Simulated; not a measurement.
## Nb2O5 — 93Nb nuclear quadrupole resonance

Cell: a COD entry whose atoms were relaxed with PBE, the cell held.

Space group C2/c (No. 15); a = 12.7300, b = 4.8800, c = 5.5600 Å, β = 105.05°.

```
site  Wyckoff  site symmetry       x       y       z
  Nb       8f              1  0.6396  0.2586  0.2479
  O5       8f              1  0.3922  0.9437  0.0334
  O9       8f              1  0.7943  0.0723  0.3718
 O13       4e              2  0.5000  0.4029  0.2500
```

One atom of each set is listed; the run and its k-mesh use a cell of 14 atoms with edges of 6.82, 6.82, 5.56 Å.

Level of theory: DFT, PBE, plane waves and PAW, with spin–orbit coupling, 420 eV cutoff, Γ-centred 5×5×5 k-points, Fermi–Dirac smearing 0.02 eV.

93Nb: I = 9/2, Q = -320.0 mb (year-2017 value). Static lattice, zero field.

Problem. The simulated lines lie at 3.71, 4.29, 5.73, 7.85, 8.00 MHz. What are |C_Q|, η and |V_zz| at Nb?

Solution. For I = 9/2 and η = 0 the lines are |C_Q|/24 times 1, 2, 3 and 4; η shifts the lowest up most. At large η the states mix, and weaker lines appear at sums of the main ones; lines under 5 % of the strongest are left out. Here |C_Q| = 48.0 MHz, η = 0.47 and |V_zz| = 6.20 × 10²¹ V/m². The calculation gives V_zz positive; the lines don't show the sign. The site has 6 O at 1.80–2.22 Å.

At this cell the PBE pressure is 5 GPa, so with PBE the cell would grow if it were relaxed.

Hardware: 4 threads of Intel Xeon Platinum 8488C (Sapphire Rapids) (x86_64; 16 cores open to the job, memory cap 8.0 GiB, no GPU), a shared host with a load of 0.3 a core. Wall time 53 s, CPU time 3.2 min, peak memory 2.4 GiB.
